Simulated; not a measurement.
# Structure search: one Tl2Te2S candidate

Level of theory: DFT PBE, scalar-relativistic, plane waves, PAW. Cutoff 420 eV, Gaussian smearing, Γ-centred meshes. Cell and atoms relax first on a coarse mesh, the cell is then made exact in the group found at 0.06 to 0.08 Å, and last on a converged mesh; the steps can't lower the symmetry of their start. No spin polarisation.

The guess for Tl2Te2S was made by a generator: species swapped into a database cell of Dy2Co2I (P6_3/mmc, No. 194), with Tl on the Dy sites, Te on the Co sites and S on the I sites. Lengths were set from tabulated atomic sizes, so they are only a guess.

```cif
data_structure
_symmetry_space_group_name_H-M 'P 1'
_symmetry_Int_Tables_number 1
_cell_length_a 4.3772
_cell_length_b 4.3772
_cell_length_c 18.6065
_cell_angle_alpha 90.000
_cell_angle_beta 90.000
_cell_angle_gamma 120.000
_cell_volume 308.73
loop_
_atom_site_label
_atom_site_type_symbol
_atom_site_fract_x
_atom_site_fract_y
_atom_site_fract_z
_atom_site_occupancy
Tl1 Tl 0.00000 0.00000 0.60441 1
Tl2 Tl 0.00000 0.00000 0.39559 1
Tl3 Tl 0.00000 0.00000 0.10441 1
Tl4 Tl 0.00000 0.00000 0.89559 1
Te1 Te 0.66667 0.33333 0.00406 1
Te2 Te 0.33333 0.66667 0.99594 1
Te3 Te 0.33333 0.66667 0.50406 1
Te4 Te 0.66667 0.33333 0.49594 1
S1 S 0.66667 0.33333 0.75000 1
S2 S 0.33333 0.66667 0.25000 1
```

Energies over the elements count from the elements' standard structures at the same level, with no fitted energy shifts.

Task: What does it relax into?

Result: The symmetry stays P6_3/mmc (No. 194). The volume per atom grows by 16.1 %, from 30.9 to 35.8 Å³. The shortest distance goes from 2.53 Å (Te–Te) to 2.89 Å (Te–Te). Conventional cell: a = 4.729 Å, c = 18.506 Å. Tl is surrounded by 3 S at 3.17 Å, 1 Tl at 3.24 Å and 3 Te at 3.72 Å; around Te lie 3 Te at 2.89 Å and 3 Tl at 3.72 Å; S is surrounded by 6 Tl at 3.17 Å.

```
Tl Te S
1.0
     4.72901    0.00000    0.00000
    -2.36450    4.09544    0.00000
     0.00000    0.00000   18.50577
Tl Te S
4 4 2
Direct
  0.00000 0.00000 0.66259
  0.00000 0.00000 0.33741
  0.00000 0.00000 0.16259
  0.00000 0.00000 0.83741
  0.66667 0.33333 0.02596
  0.33333 0.66667 0.97404
  0.33333 0.66667 0.52596
  0.66667 0.33333 0.47404
  0.66667 0.33333 0.75000
  0.33333 0.66667 0.25000
```

Task: How does it come out in energy, and is it a metal?

Result:

- Energy over the elements: −0.03 eV/atom
- Gap on the 12×12×2 mesh of the 10-atom cell: 0 eV (a metal)

The last run used Gaussian smearing of 0.10 eV. The k mesh leaves some 4 meV/atom of noise in the energy of each metallic cell. These runs have no spin–orbit coupling, which can matter for Te and Tl. The reference forms of S and Te are held partly by dispersion forces, which this level lacks. Symmetry constrained the relaxation, so the result can be a saddle point. Another cell of the same search, in P1, lies 81 meV/atom lower, so this cell isn't the stable form at this level.

Timing: 3 of the runs behind this (PBE cell relaxation; inputs of 5 to 10 atoms) needed 87 s to 9.1 min of wall time each, on one thread of Arm Neoverse V1. Launch command: `dft run input.yaml --threads 1 --pin off --max-ram 2560MiB --backend cpu --events-out ev --progress --plain --runs-dir out`. The hosts were shared, so the times are rough. The program was a development build.
